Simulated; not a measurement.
## Structure optimisation: potassium, omega (AlB2-type)

Theory: DFT, r2SCAN, plane waves (500 eV) with PAW, scalar-relativistic. (PAW data from PBE, frozen cores regenerated.)

k-point mesh 5×5×7, Fermi-Dirac smearing 0.1 eV, no spin polarisation. Cell and atoms relax.

Starting structure:

```yaml
crystal:
  lattice:
    - [7.3867433931, 0.0, 0.0]
    - [-3.6933716966, 6.3971074297, 0.0]
    - [0.0, 0.0, 4.5280737]
  atoms:
    - { symbol: K, position: [0.0, 0.0, 0.0] }
    - { symbol: K, position: [0.3333333333, 0.6666666667, 0.5] }
    - { symbol: K, position: [0.6666666667, 0.3333333333, 0.5] }
hamiltonian:
  xc: r2scan
  pseudopotentials:
    kind: paw
    paw:
      K: "pseudopotentials/K.paw"
basis:
  ecutwfc: 500
  fft_grid_basis: typed
kpoints:
  mp_grid: { grid: [5, 5, 7], shift: [0, 0, 0] }
magnetization:
  spin_polarized: false
scf:
  occupations: { method: fermi_dirac, width: 0.1 }
relax:
  max_steps: 60
  f_tol: 0.01
  cell: {}
```

Problem. What cell does the relaxation end in?

Solution. P6/mmm with a = 7.651 Å, c = 4.547 Å (c/a = 0.594); 76.84 Å³ per atom against 71.32 at the start (7.7 %).

Problem. How much energy does the relaxation gain?

Solution. 6.0 meV per atom.

Path of the relaxation (the plane waves are chosen anew near the end, which can shift the energy a little):

| step | E − E(final) (meV/atom) | V (Å³/atom) | P (GPa) | max force (eV/Å) |
| --- | --- | --- | --- | --- |
| 0 | 6.02 | 71.323 | 0.29 | 0.000 |
| 1 | 4.54 | 72.036 | 0.25 | 0.000 |
| 2 | 0.20 | 76.399 | 0.02 | 0.000 |
| 3 | 0.17 | 76.843 | 0.00 | 0.000 |
| 4 | 0.00 | 76.843 | 0.00 | 0.000 |

Timing: the r2SCAN relaxation behind this (3 atoms in its input) needed 96 s of wall time on one thread of Intel Xeon Platinum 8259CL (Skylake/Cascade Lake). Command: `dft run input.yaml --threads 1 --pin off --max-ram 3584MiB --backend cpu --events-out ev --progress --plain --runs-dir out`. The host was shared, and the program was a development build.
